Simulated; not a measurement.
4 guesses for ZrMo₂C₃ and where they end

The calculation used an electronic-structure code, DFT PBE, scalar-relativistic, plane waves, PAW. All cells share a 420 eV cutoff and Γ-centred k meshes spaced about 0.3 Å⁻¹ or finer (0.25 for metals, 2π included). No spin polarisation in the final relaxations.

Each guess was relaxed in cell and atoms at zero pressure, within the symmetry of its start. All energies are static (0 K, no zero-point motion). Coordination counts C atoms around Mo and Zr (those within 1.25 times the shortest such distance or 1.15 times the sum of covalent radii).

| guess | made from | start group | V start (Å³/atom) | end group | V end (Å³/atom) | coordination at the end | gap on mesh (eV) | E over the lowest end (meV/atom) |
| --- | --- | --- | --- | --- | --- | --- | --- | --- |
| 1 | a cell proposed by chemical analogy | P-3m1 | 13.1 | ? | ? | ? | ? | ? |
| 2 | a cell proposed by chemical analogy | I4/mmm | 13.0 | I4/mmm | 11.2 | Zr 6, Mo 6 | 0 | 140 |
| 3 | a cell proposed by chemical analogy | R3m | 13.1 | R3m | 11.2 | Zr 6, Mo 6 | 0 | 0 |
| 4 | Li2HfO3 type | C2/m | 13.3 | C2/m | 11.3 | Zr 6, Mo 6 | 0 | 97 |

Guess 1 as it starts:

```xyz
6
Lattice="3.3297 0.0000 0.0000 -1.6649 2.8836 0.0000 0.0000 0.0000 8.1547" Properties=species:S:1:pos:R:3 pbc="T T T"
Zr    0.0000    0.0000    0.0000
Mo    0.0000    1.9224    2.7182
Mo    1.6649    0.9612    5.4365
C     1.6649    0.9612    1.3591
C     0.0000    1.9224    6.7956
C     0.0000    0.0000    4.0774
```

**Question.** Predict the end of this guess and its energy over the lowest end.

**Answer.** It ends in Zr and Mo ordered on rock salt sites, space group P-3m1 (No. 164), with a = 3.149 Å, c = 7.790 Å, 11.2 Å³/atom and no gap; its coordination is Zr 6, Mo 6. It lies 90 meV/atom over the lowest end, above guess 3 and within the noise of guess 4. Counting C atoms around Mo and Zr, this end and the lowest (guess 3) both have Zr 6, Mo 6.

```yaml
crystal:
  lattice:
    - [3.14920, 0.00000, 0.00000]
    - [-1.57460, 2.72729, 0.00000]
    - [0.00000, 0.00000, 7.79028]
  atoms:
    - { symbol: Zr, position: [0.00000, 0.00000, 0.00000] }
    - { symbol: Mo, position: [0.33333, 0.66667, 0.33711] }
    - { symbol: Mo, position: [0.66667, 0.33333, 0.66289] }
    - { symbol: C, position: [0.66667, 0.33333, 0.18128] }
    - { symbol: C, position: [0.33333, 0.66667, 0.81872] }
    - { symbol: C, position: [0.00000, 0.00000, 0.50000] }
```

Formation energies are uncorrected and refer to the elements' standard structures at the same level.

**Question.** Is the lowest end bound against the elements?

**Answer.** Yes: its formation energy is −0.28 eV/atom. Whether it is stable depends on the other phases of the system, which aren't compared here.

For metals, differences of a few meV/atom aren't resolved. The reference form of C is held partly by dispersion forces, which this level lacks. With atoms moved at random, R3m came back. Without a clear test, and held by symmetry: P-3m1, C2/m and I4/mmm. A lower structure may well exist outside this small set. Some candidate types were left out of the draw beforehand, so a known form may be missing.

Run times: 8 of the runs behind this (PBE cell relaxation; inputs of 6 atoms) needed 7.2 s to 2.1 min of wall time each (median 24 s), on one thread of Intel Xeon Gold 6455B (Sapphire Rapids). Launch command: `dft run input.yaml --threads 1 --pin off --max-ram 2560MiB --backend cpu --events-out ev --progress --plain --runs-dir out`. The hosts were shared with other jobs. The program was a development build.
